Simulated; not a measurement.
**Formation energy of LiAg (CsCl type)**

```xyz
2
Lattice="3.1098 0.0000 0.0000 0.0000 3.1098 0.0000 0.0000 0.0000 3.1098" Properties=species:S:1:pos:R:3 pbc="T T T"
Li    0.0000    0.0000    0.0000
Ag    1.5549    1.5549    1.5549
```

The cell comes from a relaxation on PAW files under the same functional, begun from a prototype that needn't be the stable phase.

Computed with an electronic-structure code; functional PBEsol, scalar-relativistic. Settings: a Γ-centred 13×13×13 k mesh, Fermi–Dirac smearing of 0.05 eV, no spin polarisation. Methods: LAPW: all electrons, basis error target 0.5 meV/atom; PAW: frozen-core files, cutoff 420 eV.

The elements are taken as Ag fcc, Li bcc, each relaxed on PAW files under the same functional and computed by the same method as the compound; zero-point and thermal terms are left out.

The PAW files were made under PBE.

Problem. Give the formation energy by each method, with the residual pressure at this cell and the LAPW gap.

Solution. 

| method | ΔE(formation) (eV/atom) | P at this cell (GPa) | gap (eV) |
| --- | --- | --- | --- |
| LAPW | -0.189 | -0.02 | 0.00 |
| PAW | -0.189 | -0.01 | – |

Problem. Give the LAPW value for one formula unit in kJ/mol.

Solution. -0.189 eV/atom × 2 atoms × 96.485 kJ/(mol·eV) = -36.5 kJ/mol, at zero temperature and without zero-point motion.

Problem. How does the cell move when LAPW relaxes it further?

Solution. It takes no step: the LAPW pressure of -0.02 GPa and the forces already lie within the run's tolerances.

Problem. What Bader charges does the PAW density give?

Solution. Li1 +0.83 e, Ag2 -0.83 e.

Timing: 3 timed runs behind this (inputs of 2 atoms) took 10 to 12 s of wall time each, on one thread of Arm Neoverse V2. Launch command: `dft run input.yaml --threads 1 --pin off --max-ram 2048MiB --backend cpu --events-out ev --progress --plain --runs-dir out`. The hosts were shared, and the program was a development build.
